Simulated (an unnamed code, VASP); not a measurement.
## One calculation of Si2HC2, two programs

The input INCAR:

```
  PREC = Accurate
  ENCUT = 520
  EDIFF = 1E-7
  ISMEAR = 0
  SIGMA = 0.05
  LREAL = F
  LASPH = T
  NELM = 60
  ALGO = Fast
  ISIF = 2
  LWAVE = F
  LCHARG = F
  LDIPOL = T
  IDIPOL = 3
  DIPOL = 0.5 0.5 0.262
  GGA = PE
  IVDW = 12
  NBANDS = 28
```

File KPOINTS:

```
regular mesh
0
Gamma
  6 6 1
```

POSCAR

```
Si2HC2
1.0
    6.1824279993     -0.0000000001      0.0000000000
   -3.0912139996      5.3541397045      0.0000000000
    0.0000000000      0.0000000000     18.0000000000
C Si H
4 4 2
Direct
    0.1666666667      0.3333333333      0.2222222222
    0.1666666667      0.8333333333      0.2222222222
    0.6666666667      0.3333333333      0.2222222222
    0.6666666667      0.8333333333      0.2222222222
    0.3333333333      0.1666666667      0.2222222222
    0.3333333333      0.6666666667      0.2222222222
    0.8333333333      0.1666666667      0.2222222222
    0.8333333333      0.6666666667      0.2222222222
    0.4256764494      0.5000000000      0.4222222222
    0.5743235506      0.5000000000      0.4222222222
```

Input for the unnamed code:

```yaml
crystal:
  lattice:
    - [6.1824279993, -1.0e-10, 0.0]
    - [-3.0912139996, 5.3541397045, 0.0]
    - [0.0, 0.0, 18.0]
  atoms:
    - { symbol: C, position: [0.1666666667, 0.3333333333, 0.2222222222] }
    - { symbol: C, position: [0.1666666667, 0.8333333333, 0.2222222222] }
    - { symbol: C, position: [0.6666666667, 0.3333333333, 0.2222222222] }
    - { symbol: C, position: [0.6666666667, 0.8333333333, 0.2222222222] }
    - { symbol: Si, position: [0.3333333333, 0.1666666667, 0.2222222222] }
    - { symbol: Si, position: [0.3333333333, 0.6666666667, 0.2222222222] }
    - { symbol: Si, position: [0.8333333333, 0.1666666667, 0.2222222222] }
    - { symbol: Si, position: [0.8333333333, 0.6666666667, 0.2222222222] }
    - { symbol: H, position: [0.4256764494, 0.5, 0.4222222222] }
    - { symbol: H, position: [0.5743235506, 0.5, 0.4222222222] }
basis:
  ecutwfc: 420
kpoints:
  mp_grid: { grid: [6, 6, 1] }
hamiltonian:
  xc: pbe
  dispersion: d3bj
scf:
  occupations: { method: gaussian, width: 0.05 }
output:
  forces: true
  eigenvalues: true
  write_density: true
  write_potential: true
  elf: true
  volumetric_format: npy
efield:
  axis: 3
  dipole_correction: true
  ramp_width: 0.04
```

Alike in both runs: task single point; functional PBE; dispersion D3(BJ); k mesh 6 × 6 × 1; occupations gaussian, width 0.05 eV; no spin polarisation.

|  | VASP | unnamed code |
| --- | --- | --- |
| version | VASP 6.6.1 | unnamed code |
| potentials or method | VASP PAW PBE potentials, release 64 (C, Si, H) | scalar-relativistic, plane waves, PAW |
| plane-wave cutoff (eV) | 520 | 420 |
| valence electrons in the cell | 34 | 34 |

VASP gave:

- gap on the k mesh at the Fermi level (eV): 2.54
- least direct gap on the mesh (eV): 2.56
- rms of the force components (eV/Å): 0.886

Question: Estimate the unnamed code's values.

Answer: gap on the k mesh at the Fermi level (eV): 2.55; least direct gap on the mesh (eV): 2.57; rms of the force components (eV/Å): 0.886.

Atom by atom the forces differ by 0.000 eV/Å (rms over components). The unnamed code warned: «xc_potential_rough_in_thin_density».

As with any semilocal functional, this PBE gap is likely too small.

Cost of the runs:

|  | unnamed code | VASP |
| --- | --- | --- |
| wall time | 14 s | not given |
| run on | 1 thread | 1 core |
| processor | Intel Xeon 6975P-C (Granite Rapids) | Intel Xeon Platinum 8259CL (Skylake/Cascade Lake) |
| launch command | `dft run input.yaml --threads 1 --pin off --max-ram 3072MiB --backend cpu --events-out ev --progress --plain --runs-dir out` | `mpirun -np 1 vasp_std > vasp.out` |

Each time is that of a single run on a shared host, so it is rough. A time includes anything else that the run computed. The unnamed code was a development build. These times show the scale of the cost.
